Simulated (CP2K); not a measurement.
## FeO under changes of volume

One of the cells (13.513 Å³/atom); the others are scaled copies at fixed shape and fractional positions:

```
Fe O
1.0
     3.36849    0.00000    0.00000
     1.68425    2.91720    0.00000
     1.68425    0.97240    2.75036
Fe O
1 1
Direct
  0.00000 0.00000 0.00000
  0.25000 0.25000 0.25000
```

The cell comes from a database or a generator and needn't be the stable form of this composition.

| Property | Result |
| --- | --- |
| Program | CP2K 2026.2 |
| Functional | PBE |
| Potentials or basis | POTENTIAL_UZH Fe GTH-PBE-q16, O GTH-PBE-q6; TZVP-MOLOPT-PBE-GTH basis |
| Density cutoff | 8163 eV |
| k mesh | 10 × 10 × 10 |
| Occupations | fermi-dirac, width 0.05 eV |
| Spin | collinear spin, ferromagnetic start |
| Starting moments | [4.0, 0.0] μB |

| volume (Å³/atom) | energy over the lowest point (meV/atom) | pressure (GPa) |
| --- | --- | --- |
| 12.702 | 0.00 | -4.8 |
| 12.973 | 10.32 | -7.3 |
| 13.243 | 24.55 | -9.4 |
| 13.513 | 42.26 | -11.4 |
| 13.784 | 63.06 | -13.1 |
| 14.054 | 86.59 | -14.6 |
| 14.324 | ? | ? |

What does the run at 14.324 Å³/atom give?

Energy over the lowest point 112.54 meV/atom; pressure -16.0 GPa.

Worked out: A Birch-Murnaghan fit of order 3 (a polynomial in V^(-2/3)) to the other rows has no minimum within the range. It gives 112.49 meV/atom at 14.324 Å³/atom, against the run's 112.54, and -dE/dV = -16.0 GPa, against -16.0.

Energies are extrapolated to zero smearing.

Caveats: the basis of atomic orbitals isn't converged, which shifts pressures, moduli and gaps; a cell with one magnetic atom can't hold antiferromagnetic order, which such compounds often take.

Time and hardware: 7 timed runs behind this (PBE single point; inputs of 2 atoms) took 2 to 2.6 min of wall time each (median 2.1 min), on one thread of Arm Neoverse V1. Launch command: `OMP_NUM_THREADS=1 cp2k.psmp -i feo_eos.inp -o feo_eos.out`. The hosts were shared, so the times are rough.
